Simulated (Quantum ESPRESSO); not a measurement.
A calculation with Quantum ESPRESSO 7.5 of Be4CN4 (native input, structure typed inline):

Contents of pw.in:

```
&CONTROL
  calculation = 'scf'
  prefix = 'pwscf'
  outdir = './tmp'
  pseudo_dir = './pseudo'
  tprnfor = .true.
  tstress = .true.
  disk_io = 'nowf'
/
&SYSTEM
  ibrav = 0
  nat = 9
  ntyp = 3
  ecutwfc = 60
  ecutrho = 480
  nbnd = 28
  occupations = 'smearing'
  smearing = 'fd'
  degauss = 0.00367493
/
&ELECTRONS
  conv_thr = 1.8d-09
  electron_maxstep = 120
  mixing_beta = 0.5
/
ATOMIC_SPECIES
Be     9.0122 be_pbe_v1.4.uspp.F.UPF
C     12.0110 C.pbe-n-kjpaw_psl.1.0.0.UPF
N     14.0070 N.pbe-n-radius_5.UPF
CELL_PARAMETERS angstrom
   3.7002542300   -3.6999051300    0.0000000000
   3.7002542300    3.6999051300    0.0000000000
  -0.2030133300    0.0000000000    3.0457886700
ATOMIC_POSITIONS crystal
Be     0.6424379900    0.6424379900    0.0724310000
Be     0.7180830200    0.2342219900    0.5641189800
Be     0.3345420100    0.3345420100    0.0332140000
Be     0.2342219900    0.7180830200    0.5641189800
C      0.9470779900    0.9470779900    0.9786810300
N      0.0938640000    0.0938640000    0.8042560200
N      0.4898040000    0.4898040000    0.5510780200
N      0.0148760000    0.7231720100    0.0553660000
N      0.7231720100    0.0148760000    0.0553660000
K_POINTS automatic
5 5 9 0 0 0
```

Potentials or basis: SSSP 1.3 efficiency PBE.

Command:

```console
$ OMP_NUM_THREADS=1 pw.x -in pw.in > pw.out
```

The cell was built by a generator and needn't be a form met in nature.

Write the same calculation in another form: ASE script, Cartesian positions.

As run:

File run.py:

```python
import numpy as np
from ase.calculators.espresso import Espresso, EspressoProfile
from ase.io import read

atoms = read('Be4CN4.xyz')

input_data = {
    'control': {'calculation': 'scf', 'prefix': 'pwscf', 'outdir': './tmp', 'tprnfor': True, 'tstress': True, 'disk_io': 'nowf'},
    'system': {'ecutwfc': 60.0, 'ecutrho': 480.0, 'nbnd': 28, 'occupations': 'smearing', 'smearing': 'fd', 'degauss': 0.00367493},
    'electrons': {'conv_thr': 1.8e-09, 'electron_maxstep': 120, 'mixing_beta': 0.5},
}
pseudopotentials = {'N': 'N.pbe-n-radius_5.UPF', 'C': 'C.pbe-n-kjpaw_psl.1.0.0.UPF', 'Be': 'be_pbe_v1.4.uspp.F.UPF'}
profile = EspressoProfile(command='pw.x', pseudo_dir='pseudo')
dft = Espresso(profile=profile, input_data=input_data, pseudopotentials=pseudopotentials, kpts=(5, 5, 9), koffset=(0, 0, 0))
atoms.calc = dft

print(f'energy {atoms.get_potential_energy():.8f} eV')
print('forces (eV/A)')
print(np.round(atoms.get_forces(), 6))
print('stress (eV/A^3, Voigt)')
print(np.round(atoms.get_stress(), 8))
print(f'Fermi level {dft.get_fermi_level():.4f} eV')
```

Contents of Be4CN4.xyz:

```xyz
9
Lattice="3.7002542300 -3.6999051300 0.0000000000 3.7002542300 3.6999051300 0.0000000000 -0.2030133300 0.0000000000 3.0457886700" Properties=species:S:1:pos:R:3 pbc="T T T"
Be     4.7396633215      0.0000000000      0.2206095192
Be     3.4092469689     -1.7902399071      1.7181871978
Be     2.4690380905      0.0000000000      0.1011628249
Be     3.4092469689      1.7902399071      1.7181871978
C      6.8101733824      0.0000000000      2.9808555927
N      0.5313666333      0.0000000000      2.4495938735
N      3.5129224618      0.0000000000      1.6784671896
N      2.7197252349      2.6206280410      0.1686331355
N      2.7197252349     -2.6206280410      0.1686331355
```

Potentials or basis: SSSP 1.3 efficiency PBE.

Run with:

```sh
$ OMP_NUM_THREADS=1 python run.py
```

Both were run:

|  | native input, structure typed inline | ASE script, Cartesian positions |
| --- | --- | --- |
| Pressure | -5.7 GPa | -5.7 GPa |
| Largest force | 9.887 eV/Å | 9.887 eV/Å |
| Band gap on the k mesh | 2.08 eV, direct | 2.08 eV, direct |

Keys that steer only the numerical path or the files written may differ.

Caveat: an odd mesh through Γ misses points on the zone boundary, where band edges often lie; forces of over 1 eV/Å show positions far from the minimum, so gaps and moduli don't describe the material at rest.

Time and hardware: of two timed runs behind this (PBE single point; inputs of 9 atoms), the shorter needed 80 s of wall time and the longer 83 s, on one thread of AMD EPYC 9R45 (Zen 5). The hosts were shared with other jobs, which can slow a run.
